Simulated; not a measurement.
# LuSe (rocksalt structure)

Method: PBE, scalar-relativistic; no spin polarisation; PAW, 420 eV, Γ-centred 10×10×10 mesh, 0.05 eV Gaussian smearing. The datasets are the program's generated set soft_2.

```
CELL_PARAMETERS angstrom
0.00000 2.81920 2.81920
2.81920 0.00000 2.81920
2.81920 2.81920 0.00000
ATOMIC_POSITIONS crystal
Lu 0.50000 0.50000 0.50000
Se 0.00000 0.00000 0.00000
```

The start was a prototype's sites filled with these elements; the Crystallography Open Database holds the compound in this structure.

The run above is the reference. The same cell was run again with other input settings; several of them aren't fit for production, so the rows show the settings' effect and aren't properties of the material.

| keys changed | outcome | ΔE (meV/atom) | P (GPa) | gap on the mesh (eV) | cell moment (μB) | largest force component (eV/Å) | SCF iterations | rough core-seconds | new warnings |
| --- | --- | --- | --- | --- | --- | --- | --- | --- | --- |
| none (reference) | converged | 0.0 | 0.0 | metal | – | 0.000 | – | – | – |
| scf.eigensolver.kind: "davidson"; basis.precision: "f64"; hamiltonian.xc: "pbe" → "pbesol"; scf.occupations.method: "gaussian" → "cold"; scf.occupations.width: 0.05 → 0.005 | converged | – | -3.9 | metal | – | 0.000 | 7 | 9 | – |
| basis.ecutwfc: 420 → "51.4 Ry" | converged | -1.0 | 0.0 | metal | – | 0.000 | 6 | 12 | – |
| hamiltonian.dispersion: "d3bjatm" | converged | – | -2.7 | metal | – | 0.000 | 6 | 6 | – |
| hamiltonian.xc: "pbe" → "r2scan" | converged | – | -1.5 | metal | – | 0.000 | 9 | 13 | cutoff below recommended |
| scf.algorithm: "direct_min" | converged | 0.0 | 0.0 | metal | – | 0.000 | 5 | 18 | – |

ΔE is the energy with the smearing extrapolated to zero. It is left out where the change alters the Hamiltonian or the spin treatment. The varied runs start from atomic densities (corrected by the program's trained start where that serves), with the default search for lower states unless a row changes it.

Problem. What happens with these changes: scf.convergence.dr2_threshold: 1e-06; scf.occupations.method: "gaussian" → "fermi_dirac"; scf.occupations.width: 0.05 → 0.2?

Solution. outcome converged, ΔE (meV/atom) -1.3, P (GPa) 0.4, gap on the mesh (eV) metal, largest force component (eV/Å) 0.000, SCF iterations 7, rough core-seconds 13, new warnings force scf threshold loose; stress scf threshold loose.

Problem. What happens with these changes: scf.occupations.method: "gaussian" → "fermi_dirac"?

Solution. outcome converged, ΔE (meV/atom) 0.2, P (GPa) 0.0, gap on the mesh (eV) metal, largest force component (eV/Å) 0.000, SCF iterations 7, rough core-seconds 6.

Changing scf.algorithm only steers the path to self-consistency, so the energy stays within 0.5 meV/atom.

The pair part of a dispersion correction pulls inward (a three-body part mostly pushes out), and in metals and ionic crystals with large ions it often overbinds.

1 further run (cut off, refused for memory, with changed atoms or starts, or in doubt) is left out.

Of the reference: Spin–orbit coupling, which matters for such heavy elements, is left out. The cell is a metal with an odd number of electrons, and spin polarisation wasn't tried.

Hardware for the timed runs behind this: 2 threads of Arm Neoverse N1. The hosts were shared with other jobs. The program was a development build.
